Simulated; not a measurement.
# LaI: the cost of one run

Program: an electronic-structure code. Level of theory: DFT PBEsol, scalar-relativistic. These are calculated values, not measurements.

### Step 1. The system as given

Symmetry: P6_3/mmc, No. 194, hexagonal system. The conventional cell has a = 3.929 Å, b = 3.929 Å, c = 9.712 Å, α = 90.00°, β = 90.00°, γ = 120.00°. La (site symmetry -3m) is surrounded by 6 I at 3.32 Å. I (site symmetry -6m2) is surrounded by 6 La at 3.32 Å.

Coordinates:

```cif
data_structure
_symmetry_space_group_name_H-M 'P6_3/mmc'
_symmetry_Int_Tables_number 194
_cell_length_a 3.9292
_cell_length_b 3.9292
_cell_length_c 9.7120
_cell_angle_alpha 90.000
_cell_angle_beta 90.000
_cell_angle_gamma 120.000
_cell_volume 129.85
loop_
_atom_site_label
_atom_site_type_symbol
_atom_site_symmetry_multiplicity
_atom_site_Wyckoff_symbol
_atom_site_fract_x
_atom_site_fract_y
_atom_site_fract_z
_atom_site_occupancy
La1 La 2 a 0.00000 0.00000 0.00000 1
I1 I 2 c 0.33333 0.66667 0.25000 1
```

The file gives the conventional cell by its symmetry; the runs use the cell typed in the input.

Atoms are numbered in the order of the input: La1, La2, I3, I4.

### Step 2. The deformed structure

Space group P6_3/mmc before, P6_3/mmc after.

### Step 3. All-electron LAPW

Input file input.yaml:

```yaml
crystal:
  lattice:
    - [3.8506172661, 0.0, 0.0]
    - [-1.925308633, 3.3347323726, 0.0]
    - [0.0, 0.0, 9.712]
  atoms:
    - { symbol: La, position: [0.0, 0.0, 0.0] }
    - { symbol: La, position: [0.0, 0.0, 0.5] }
    - { symbol: I, position: [0.3333333333, 0.6666666667, 0.25] }
    - { symbol: I, position: [0.6666666667, 0.3333333333, 0.75] }
kpoints:
  mp_grid: { grid: [8, 8, 3] }
  band_path:
    path:
      - [0.0, 0.0, 0.0]
      - [0.5, 0.0, 0.0]
      - [0.3333333333, 0.3333333333, 0.0]
      - [0.0, 0.0, 0.0]
      - [0.0, 0.0, 0.5]
      - [0.5, 0.0, 0.5]
      - [0.3333333333, 0.3333333333, 0.5]
      - [0.0, 0.0, 0.5]
      - [0.5, 0.0, 0.5]
    npoints: 5
scf:
  occupations: { method: fermi_dirac, width: 0.02 }
hamiltonian:
  xc: pbesol
  pseudopotentials: { kind: all_electron, lapw: { basis_error: 0.001 } }
output:
  forces: true
  stress: true
  eigenvalues: true
```

On the command line:

```
> dft run input.yaml --threads 1 --pin off --max-ram 4096MiB --backend cpu --events-out ev --progress --plain --runs-dir out
```

Q: Estimate wall time and peak memory on 1 thread of Arm Neoverse V2, shared host.

About 38 s, with a peak of 0.39 GiB.
